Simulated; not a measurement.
**zincblende-structured YS**

Computed with an electronic-structure code (plane waves, PAW, 500 eV cutoff): r²SCAN, scalar-relativistic, no spin polarisation, Γ-centred 10×10×10 mesh, 0.05 eV Gaussian smearing. The datasets are the program's generated set soft_2.

```
CELL_PARAMETERS angstrom
0.00000 3.05591 3.05591
3.05591 0.00000 3.05591
3.05591 3.05591 0.00000
ATOMIC_POSITIONS crystal
Y 0.00000 0.00000 0.00000
S 0.25000 0.25000 0.25000
```

The start was a prototype's sites filled with these elements. The Crystallography Open Database lists the compound in space group Fm-3m (rock salt), so this is a trial structure.

The cell is relaxed to zero pressure at this level.

Path: Γ–X–U | K–Γ–L–W–X, with Γ = (0.000, 0.000, 0.000), X = (-0.500, -0.500, 0.000), U = (-0.375, -0.375, 0.250), K = (-0.375, 0.000, 0.375), L = (0.000, 0.000, 0.500), W = (-0.500, -0.250, 0.250) in reciprocal vectors of the calculation's cell.

Problem. Is it a metal or an insulator, and if it has a gap, where are the band edges on this path?

Solution. A metal: bands cross the Fermi level.

Levels between -5 and 3 eV from the Fermi level at the path's named points:
| point | below E_F (eV) | above E_F (eV) |
| --- | --- | --- |
| Γ | -0.33 | 1.39 1.39 |
| X | -4.49 -4.49 -0.84 | 1.23 2.63 2.63 2.82 |
| U and K | -4.88 -4.60 -0.71 | 1.21 1.71 |
| L | -4.88 -4.88 | 1.10 1.74 1.74 2.78 |
| W | -4.50 -0.82 | 0.79 2.45 2.95 |

The calculation's cell holds 17 valence electrons, an odd number. Without magnetic order each band takes two, so one stays part-filled and the crystal must be a metal. (Only strong correlation, outside this picture, could make a Mott insulator of it.) A formal count (Y³⁺, S²⁻) leaves 1 electron a formula unit beyond the anions' closed shells. It goes into the bands above the anion p states, which fits the metal found.

Spin polarisation wasn't tried.

Run time: the r2SCAN single point behind this (2 atoms in its input) took 28 s (wall time) on 2 threads of Arm Neoverse V2, with a peak memory of 0.48 GiB. The command was `dft run input.yaml --threads 2 --pin off --max-ram 2662MiB --backend cpu --events-out ev --progress --plain --runs-dir out`. The host was shared, so the time is rough. The program was a development build.
